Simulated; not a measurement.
Structure relaxation of Ir3Cl

Level of theory: DFT PBE, scalar-relativistic, plane waves, PAW. Cutoff 420 eV, Γ-centred k mesh, Gaussian smearing, no spin polarisation in the final step.

The start puts Ir3Cl on the Li3N structure type (P6/mmm, No. 191), with Cl in place of N, Ir in place of Li, at a guessed volume.

```
CELL_PARAMETERS angstrom
4.23100 0.00000 0.00000
-2.11550 3.66415 0.00000
0.00000 0.00000 4.46538
ATOMIC_POSITIONS crystal
Ir 0.00000 0.00000 0.50000
Ir 0.33333 0.66667 0.00000
Ir 0.66667 0.33333 0.00000
Cl 0.00000 0.00000 0.00000
```

Steps on the 6×6×4 mesh (4 atoms). 5 of 5 steps are shown, and the free energy counts from the last. Trial steps that were taken back and renewals of the plane-wave basis can be among the rows.

| step | ΔF (meV/atom) | V (Å³/atom) | P (GPa) |
| --- | --- | --- | --- |
| 1 | 164.1 | 17.31 | 18.65 |
| 2 | 8.2 | 18.93 | -0.11 |
| 3 | 2.9 | 18.97 | -0.70 |
| 4 | 0.4 | 18.85 | -0.13 |
| 5 | 0.0 | 18.85 | -0.12 |

A final relaxation ran on a 12×12×10 mesh. The relaxed crystal, P6/mmm (No. 191):

Space group P6/mmm (No. 191). a = 4.467 Å, b = 4.467 Å, c = 4.364 Å, α = 90.00°, β = 90.00°, γ = 120.00°
| atom | site | symmetry | x | y | z |
| --- | --- | --- | --- | --- | --- |
| Ir | 1b | 6/mmm | 0.0000 | 0.0000 | 0.5000 |
| Ir | 2c | -6m2 | 0.3333 | 0.6667 | 0.0000 |
| Cl | 1a | 6/mmm | 0.0000 | 0.0000 | 0.0000 |

```json
{"Volume per atom": "18.85 Å³", "Density": "13.48 g/cm³", "Energy over the elements": "2.07 eV/atom", "Gap on the 12×12×10 mesh": "0 eV (a metal)"}
```

The zero of energy is the elements' standard structures at the same level (Cl₂ as a molecule); no fitted shifts are applied.

The final run used a 12×12×10 mesh on its 4-atom cell and 0.10 eV smearing. For metals, differences of a few meV/atom aren't resolved. Spin–orbit coupling is left out.

Symmetry constrained the relaxation, so the result can be a saddle point.

Cost: 3 runs of about 1.8 core-minutes in all, on Arm Neoverse V2 (shared hosts).